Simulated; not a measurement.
This script drives the Python package of the program (0.2.0).

The script, `prototypes_csh.py`:
```python
'''Relaxed energies of CsH in several structure types.'''

import csv
import warnings

import dft as az
import numpy as np
import spglib


def nias(A, B, a):
    return (
        az.Lattice.from_parameters(a, a, 1.6 * a, alpha=90, beta=90, gamma=120)
        .space_group(194)
        .atom(A, (0, 0, 0))
        .atom(B, (1 / 3, 2 / 3, 0.25))
    )


def rocksalt(A, B, a):
    return (
        az.Lattice.fcc(a)
        .space_group(225)
        .atom(A, (0, 0, 0))
        .atom(B, (0.5, 0.5, 0.5))
        .primitive()
    )


def zincblende(a_site, b_site, a):
    return (
        az.Lattice.fcc(a)
        .space_group(216)
        .atom(a_site, (0, 0, 0))
        .atom(b_site, (0.25, 0.25, 0.25))
        .primitive()
    )


def solve(name, crystal):
    calc = (
        crystal.calculation()
        .mixing('anderson')
        .basis(630)
        .accuracy('medium')
        .functional('pbesol')
        .scf(tolerance=1e-06, lower_state_search='standard')
        .kpoints(spacing=0.4)
        .occupations('fermi_dirac', width=0.02)
        .stress()
        .band_table()
    )
    calc = calc.relax(force_tolerance=0.03, max_steps=40, cell=True)
    return calc.run(threads=1, pin='off')

def relaxed_twice(name, crystal):
    # the second pass draws mesh and plane waves anew for the relaxed cell
    first = solve(name, crystal)
    again = az.Crystal(lattice=az.Lattice.of(first.lattice.cell_ang))
    for site in first.report['lattice']['sites']:
        again = again.atom(site['symbol'], site['position_frac'])
    return solve(name, again)


def space_group(outcome):
    sites = outcome.report['lattice']['sites']
    kinds = sorted({site['symbol'] for site in sites})
    cell = (outcome.lattice.cell_ang, [site['position_frac'] for site in sites], [kinds.index(site['symbol']) for site in sites])
    return spglib.get_spacegroup(cell, symprec=0.01)


def pressure_gpa(outcome):
    return float(np.trace(outcome.report['stress_gpa']) / 3)


def gap_ev(outcome):
    # nan where the run reports no band edges: a metal, overlapping bands, or a gap that is small against the smearing
    edges = outcome.report.get('band_edges_ev')
    return edges[1] - edges[0] if edges else float('nan')


def main() -> None:
    # a is a first guess in angstrom
    warnings.simplefilter('ignore', az.DeckWarning)

    phases = {}
    phases['NiAs'] = nias('Cs', 'H', 4.51)
    phases['rocksalt'] = rocksalt('Cs', 'H', 6.38)
    phases['zincblende'] = zincblende('Cs', 'H', 6.81)

    done = {}
    for name, crystal in phases.items():
        try:
            done[name] = relaxed_twice(name, crystal)
        except az.NonConvergedError as error:
            print(name, 'did not converge:', str(error)[:120])

    energy = {name: o.report['energy_sigma0_ev'] / len(o.lattice.sites) for name, o in done.items()}
    lowest = min(energy.values())
    rows = [(name, len(o.lattice.sites), 1000 * (energy[name] - lowest), space_group(o), pressure_gpa(o), gap_ev(o)) for name, o in done.items()]
    rows.sort(key=lambda row: row[2])
    with open('prototypes.csv', 'w', newline='') as handle:
        writer = csv.writer(handle)
        writer.writerow(['phase', 'atoms', 'dE (meV/atom)', 'space group', 'P (GPa)', 'gap (eV)'])
        writer.writerows([round(v, 4) if isinstance(v, float) else v for v in row] for row in rows)
    print(open('prototypes.csv').read())


if __name__ == '__main__':
    main()
```

It is started by `python prototypes_csh.py`. Estimate its wall time and peak memory on 1 thread of Arm Neoverse V1, with other jobs on the host.

It took about 39 s, with a peak of 0.49 GiB, for 6 runs of the engine.

`python prototypes_csh.py` gives:
```text
phase,atoms,dE (meV/atom),space group,P (GPa),gap (eV)
rocksalt,2,0.0,Fm-3m (225),0.0302,2.5798
NiAs,4,26.8693,P6_3/mmc (194),0.0106,2.4082
zincblende,2,76.2701,F-43m (216),0.0047,2.7203
```

By space group at the end of each run: Fm-3m (+0 meV an atom, 30.5 Å³), P6_3/mmc (+27 meV an atom, 30.5 Å³) and F-43m (+76 meV an atom, 40.2 Å³).

What to keep in mind:
- These settings explore the input space; cutoff and mesh may be short of convergence.
- Along an axis with an odd division the mesh misses the point at one half; a gap read on a finite mesh is an upper bound on this functional's gap.
- Semilocal gaps usually lie well under measured ones.
- The program warned that this SCF threshold is loose for forces or stresses.
- Pressure is positive in compression.
- Levels are Kohn-Sham eigenvalues on this mesh, without spin-orbit coupling.
- The cells are built on prototypes, so most aren't the phase found in nature. Rows bear the name of their start, and a relaxation keeps or raises the symmetry. Differences under 10 to 15 meV an atom lie within the error of mesh and functional.
- The script silences the warnings on its input, which a real study should read.
